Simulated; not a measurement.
YB2: from a trial structure to a relaxed crystal

The calculation used DFT PBE, scalar-relativistic, plane waves, PAW. Cutoff 420 eV, Γ-centred k mesh, Gaussian smearing, no spin polarisation in the final step.

YB2 was placed on the cubic Laves (C15) structure type (Fd-3m, No. 227), with Y in place of Mg, B in place of Cu, at a guessed volume.

```
CELL_PARAMETERS angstrom
0.00000 3.31908 3.31908
3.31908 0.00000 3.31908
3.31908 3.31908 0.00000
ATOMIC_POSITIONS crystal
Y 0.00000 0.00000 0.00000
Y 0.25000 0.25000 0.25000
B 0.62500 0.62500 0.62500
B 0.12500 0.62500 0.62500
B 0.62500 0.62500 0.12500
B 0.62500 0.12500 0.62500
```

Cell and atoms relax at zero pressure; the relaxation can't lower the symmetry of the start. After a coarse first stage the cell is made exact in the group found at 0.06 Å.

Formation energies are uncorrected and refer to the elements' standard structures at the same level.

Task: Which crystal results?

Result: It keeps Fd-3m (No. 227). The result has the cubic Laves (C15) structure. Conventional cell: a = 6.548 Å. Y is coordinated by 12 B at 2.71 Å and 4 Y at 2.84 Å; around B lie 6 B at 2.32 Å and 6 Y at 2.71 Å.

```cif
data_structure
_symmetry_space_group_name_H-M 'Fd-3m:1'
_symmetry_Int_Tables_number 227
_cell_length_a 6.5482
_cell_length_b 6.5482
_cell_length_c 6.5482
_cell_angle_alpha 90.000
_cell_angle_beta 90.000
_cell_angle_gamma 90.000
_cell_volume 280.78
loop_
_atom_site_label
_atom_site_type_symbol
_atom_site_symmetry_multiplicity
_atom_site_Wyckoff_symbol
_atom_site_fract_x
_atom_site_fract_y
_atom_site_fract_z
_atom_site_occupancy
Y1 Y 8 b 0.00000 0.00000 0.50000 1
B1 B 16 c 0.12500 0.12500 0.12500 1
```

Task: What are its volume, energy, density and gap?

Result: The volume per atom is 11.70 Å³. The density is 5.23 g/cm³, the energy over the elements is 0.48 eV/atom and the gap on the 10×10×10 mesh is 0 eV (a metal).

The final run used a 10×10×10 mesh on its 6-atom cell and 0.10 eV smearing. The k mesh leaves about 4 meV/atom of noise in metals. A structure relaxed within its symmetry needn't be a true minimum.

Cost: 3 runs of about 0.2 core-minutes in all, on Intel Xeon 6975P-C (Granite Rapids) (shared hosts).